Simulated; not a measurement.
A crystal relaxed with r2SCAN in a PAW code has space group F-43m (No. 216) and a = 6.311 Å.

```
atom  site       x       y       z
  Xx    4a  0.0000  0.0000  0.0000
  As    4d  0.2500  0.2500  0.7500
```

The r2SCAN gap is direct at X: 1.98 eV. The HSE06 gap is direct at X: 2.37 eV. The PBE gap is direct at X: 1.65 eV. Meshes: r2SCAN 8×8×8, HSE06 6×6×6, PBE 8×8×8. r2SCAN's ε∞ is 6.5 in all directions.

Task: Which element is Xx?
A. La
B. Sc
C. Y
D. Lu

Result: D. Xx is Lu: zincblende LuAs. Around Lu lie 4 As at 2.73 Å; around As lie 4 Lu at 2.73 Å.

No spin polarisation. The prototype was imposed, so other structures may be more stable.

The runs are scalar-relativistic, without spin-orbit coupling.

The meshes of the hybrids are coarse, so their gaps aren't converged to the digits shown.

Timing: 8 timed runs behind this (inputs of 2 atoms) took 5.8 s to 4 min of wall time each (median 24 s), on 2 threads of Arm Neoverse N1. The hosts were shared with other jobs. The program was a development build.
